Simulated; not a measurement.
**BiF3-type GdCl3**

Level of theory: DFT, PBE, scalar-relativistic, collinear spin; plane waves to 420 eV with PAW datasets, 10×10×10 k-mesh, Gaussian smearing of 0.05 eV; PAW files: the program's generated set soft_2.

```yaml
crystal:
  lattice:
    - [0.00000, 3.49229, 3.49229]
    - [3.49229, 0.00000, 3.49229]
    - [3.49229, 3.49229, 0.00000]
  atoms:
    - { symbol: Gd, position: [0.00000, 0.00000, 0.00000] }
    - { symbol: Cl, position: [0.50000, 0.50000, 0.50000] }
    - { symbol: Cl, position: [0.25000, 0.25000, 0.25000] }
    - { symbol: Cl, position: [0.75000, 0.75000, 0.75000] }
```

This is a trial structure; measured cells of the compound in the Crystallography Open Database are in space group P63/m.

Magnetic state: ferromagnetic, site spin moments Gd 6.88 μB.

The run above is the reference. The same cell was run again with other input settings; several of them aren't fit for production, so the rows show the settings' effect and aren't properties of the material.

| keys changed | outcome | ΔE (meV/atom) | P (GPa) | gap on the mesh (eV) | cell moment (μB) | largest force component (eV/Å) | SCF iterations | rough core-seconds | new warnings |
| --- | --- | --- | --- | --- | --- | --- | --- | --- | --- |
| none (reference) | converged | 0.0 | 0.0 | 0.74 | 7.00 | 0.000 | – | – | – |
| basis.ecutwfc: 420 → "500 eV"; scf.mixing.preconditioner: "resta" | converged | -0.3 | 0.0 | 0.74 | 7.00 | 0.000 | 12 | 30 | – |
| scf.initial_density.chi_scale: 0.0; basis.ecutwfc: 420 → "51.4 Ry"; scf.occupations.width: 0.05 → null; scf.occupations.method: "gaussian" → "tetrahedron_uncorrected" | converged | -0.5 | 0.0 | 0.74 | 7.00 | 0.000 | 17 | 50 | band table not solved further |
| scf.algorithm: "density_mixing" | converged | 0.0 | 0.0 | 0.74 | 7.00 | 0.000 | 13 | 21 | – |
| basis.ecutrho_ratio: 4 → 8; scf.algorithm: "direct_min" | converged | 0.0 | 0.0 | 0.74 | 7.00 | 0.000 | 10 | 110 | – |

These changes also left energy (to 0.1 meV/atom), pressure, gap, moment and forces as in the reference: scf.mixing.preconditioner: "kerker" | scf.occupations.method: "gaussian" → "methfessel_paxton"; scf.occupations.width: 0.05 → 0.01 | scf.eigensolver.kind: "davidson".

ΔE is the energy with the smearing extrapolated to zero. It is left out where the change alters the Hamiltonian or the spin treatment. The varied runs start from atomic densities (corrected by the program's trained start where that serves), with the default search for lower states unless a row changes it, while the reference went on from a saved state, so a magnet may end in another state whatever the setting.

(1) What happens with these changes: scf.mixing.algorithm: "msr1"; scf.mixing.beta: 0.3; scf.mixing.ndim: 8; hamiltonian.dispersion: "d4"; scf.algorithm: "direct_min"?

Answer:

(1) outcome converged, P (GPa) -1.9, gap on the mesh (eV) 0.74, cell moment (μB) 7.00, largest force component (eV/Å) 0.000, SCF iterations 10, rough core-seconds 110.

The pair part of a dispersion correction pulls inward (a three-body part mostly pushes out), and in metals and ionic crystals with large ions it often overbinds.

1 further run (cut off, refused for memory, with changed atoms or starts, or in doubt) is left out.

Of the reference: Semilocal functionals without a U place occupied f levels too high and empty ones too low, so gaps that touch them come out too small. Scalar-relativistic only: spin–orbit splittings of the heavy atoms' levels are missing. Site moments are of spin, integrated over atomic spheres. The moments were started parallel, and the real magnetic order may be another.

Hardware for the timed runs behind this: 2 threads of Arm Neoverse V2. The hosts were shared with other jobs. The program was a development build.
